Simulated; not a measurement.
This is a relaxation of cell and atoms with a PAW code on Ga3Bi4B as one 8-atom ordering (I-42m) on the zincblende lattice; the level of theory is r2SCAN. It starts from the PBE relaxation's end cell.

The input:
```yaml
crystal:
  lattice:
    - [-3.1150510023, 3.1150510023, 6.1924882862]
    - [3.1150510023, -3.1150510023, 6.1924882862]
    - [3.1150510023, 3.1150510023, -6.1924882862]
  atoms:
    - { symbol: B, position: [0.0, 0.0, 0.0] }
    - { symbol: Bi, position: [0.3385226506, 0.3385226506, 0.4457188925] }
    - { symbol: Ga, position: [0.75, 0.25, 0.5] }
    - { symbol: Bi, position: [0.1071962419, 0.6614773494, 0.0] }
    - { symbol: Ga, position: [0.5, 0.5, 0.0] }
    - { symbol: Bi, position: [0.8928037581, 0.8928037581, 0.5542811075] }
    - { symbol: Ga, position: [0.25, 0.75, 0.5] }
    - { symbol: Bi, position: [0.6614773494, 0.1071962419, 0.0] }
kpoints:
  mp_grid: { grid: [6, 6, 6] }
hamiltonian:
  xc: r2scan
scf:
  occupations: { method: fermi_dirac, width: 0.02 }
relax:
  f_tol: 0.005
  cell: {}
output:
  write_density: true
  write_potential: true
  elf: true
  volumetric_format: npy
```

Command: `dft run input.yaml --threads 2 --pin off --max-ram 20275MiB --backend cpu --events-out ev --progress --plain --runs-dir out`. It took 2.8 min on 2 threads of AMD EPYC 7R13 Processor (Zen 3) (shared host), load about 2.0 per core; peak host memory 1.7 GiB.

Abridged output:
```
Pseudopotential: B, paw, valence charge 3, recommended cutoff 500 eV (meta_gga)
Pseudopotential: Bi, paw, valence charge 15, recommended cutoff 500 eV (meta_gga)
Pseudopotential: Ga, paw, valence charge 13, recommended cutoff 500 eV (meta_gga)
Functional definition: r2SCAN
Crystal: 8 atoms, lattice volume = 240.356 Å³
Basis set: ecut = 500 eV, 6083 PW (Γ)
Bands: 62, of which v1, the nominal top of the filled ones, is band 51 counted from 1 (50 counted from 0)
Symmetry: 8 space group operations
Space group: I-42m (ITA 121)
k-points: 30 of 216 (time reversal used)
SCF iter   1: HF=-61169.778883 eV  Δρ=6.36e-3  dr2=8.60e-2
SCF iter   2: HF=-61169.806808 eV  Δρ=1.91e-3  dr2=7.99e-3
SCF iter   3: HF=-61169.806793 eV  Δρ=1.36e-3  dr2=1.89e-3
SCF iter   4: HF=-61169.807469 eV  Δρ=3.41e-4  dr2=1.98e-4
SCF iter   5: HF=-61169.807513 eV  Δρ=7.78e-5  dr2=1.32e-5
SCF iter   6: HF=-61169.807520 eV  Δρ=2.50e-5  dr2=1.86e-6
SCF iter   7: HF=-61169.807521 eV  Δρ=4.60e-6  dr2=8.50e-8
SCF 1 converged in 7 iterations: F = -61169.807521 eV  dr2 = 8.50e-8
relax step 1: F+E_penalty+E_count = -61169.80752111 eV  max|allowed force component| = 9.700e-2 eV/Å  Δτ_max = 0.0000 Å  P = -1.691 GPa  Ω = 240.356 Å³
SCF 2 converged in 7 iterations: F = -61169.832787 eV  dr2 = 5.75e-8
relax step 2: F+E_penalty+E_count = -61169.83278693 eV  max|allowed force component| = 2.028e-1 eV/Å  Δτ_max = 0.0375 Å  P = +1.392 GPa  Ω = 225.074 Å³
SCF 3 converged in 7 iterations: F = -61169.864390 eV  dr2 = 2.74e-7
relax step 3: F+E_penalty+E_count = -61169.86438954 eV  max|allowed force component| = 6.511e-2 eV/Å  Δτ_max = 0.0252 Å  P = -0.046 GPa  Ω = 231.450 Å³
SCF 4 converged in 7 iterations: F = -61169.865035 eV  dr2 = 5.07e-8
relax step 4: F+E_penalty+E_count = -61169.86503464 eV  max|allowed force component| = 2.390e-2 eV/Å  Δτ_max = 0.0083 Å  P = -0.071 GPa  Ω = 231.532 Å³
SCF 5 converged in 7 iterations: F = -61169.865288 eV  dr2 = 6.34e-9
relax step 5: F+E_penalty+E_count = -61169.86528841 eV  max|allowed force component| = 2.884e-4 eV/Å  Δτ_max = 0.0022 Å  P = -0.002 GPa  Ω = 231.211 Å³
SCF 6 converged in 7 iterations: F = -61169.863641 eV  dr2 = 4.51e-11
relax step 6: F+E_penalty+E_count = -61169.86364066 eV  max|allowed force component| = 2.553e-4 eV/Å  Δτ_max = 0.0000 Å  P = -0.008 GPa  Ω = 231.211 Å³  (SCF on a basis re-selected at this cell)
SCF converged after 7 iterations
Free energy (F): -61169.863641 eV
Internal energy: -61169.862940 eV  (E = F + TS)
E sigma→0 (E₀):  -61169.863290 eV
Entropy (-TS):   -0.000701 eV (-0.088 meV/atom)
Fermi energy:    8.134684 eV
--- Stress (GPa, compression-positive) ---
       -0.007581       0.000000       0.000000
        0.000000      -0.007581       0.000000
        0.000000       0.000000      -0.010207
  P = ⅓ Tr σ = -0.0085 GPa (-0.085 kbar)
--- Relaxed structure (5 steps of the walk, 5 accepted, 1 SCFs on fresh bases) ---
  F+E_penalty+E_count = -61169.86364066 eV   max|allowed force component| = 2.553e-4 eV/Å
  cell:  # Å, volume = 231.2114 Å³
    - [-3.075217, 3.075217, 6.112204]
    - [3.075217, -3.075217, 6.112204]
    - [3.075217, 3.075217, -6.112204]
  atoms:
    - { symbol: B, position: [0.000000, 0.000000, 0.000000] }
    - { symbol: Bi, position: [0.341269, 0.341269, 0.449616] }
    - { symbol: Ga, position: [0.750000, 0.250000, 0.500000] }
    - { symbol: Bi, position: [0.108347, 0.658731, 0.000000] }
    - { symbol: Ga, position: [0.500000, 0.500000, 0.000000] }
    - { symbol: Bi, position: [0.891653, 0.891653, 0.550384] }
    - { symbol: Ga, position: [0.250000, 0.750000, 0.500000] }
    - { symbol: Bi, position: [0.658731, 0.108347, 0.000000] }
```

Planar averages along the third cell vector, from rho_z.tsv and v_z.tsv (valence density with its augmentation; electrostatic potential energy of an electron, of which only differences have a meaning):
```csv
z (Å),ρ (e/Å³),v_es (eV)
0.00,0.820,-0.44
0.50,0.578,1.02
1.00,0.307,4.61
1.50,0.180,7.49
2.00,0.170,7.80
2.50,0.257,5.60
3.00,0.467,2.55
3.50,0.941,0.41
3.88,1.036,0.18
4.38,0.562,1.87
4.88,0.293,4.83
5.38,0.182,7.46
5.88,0.169,7.81
6.38,0.261,5.52
6.88,0.496,1.80
7.38,0.799,-0.35
```

In 5 steps the volume changed by -3.8 %; between the first SCF and the last, each on a basis chosen for its cell, the energy fell by 7.0 meV an atom. At the end: space group I-42m (No. 121), tetragonal; a = 6.150 Å, c = 12.224 Å in the conventional setting, 28.90 Å³ an atom. B is surrounded by 4 Bi at 2.42 Å; Bi is surrounded by 1 B at 2.42 Å and 3 Ga at 2.73–2.79 Å; Ga is surrounded by 4 Bi at 2.73 Å; Ga is surrounded by 4 Bi at 2.79 Å.

No spin polarisation and no zero-point or thermal motion; the cell was built from a prototype and may be hypothetical.

Where bands overlap, v1 and c1 are numbered by the electron count and aren't everywhere filled or empty.

Overlapping bands make a metal at that level, for which these meshes are coarse; small forces, stresses and energy differences are uncertain. A small overlap in a semilocal functional can be an artefact that a hybrid or GW lifts.
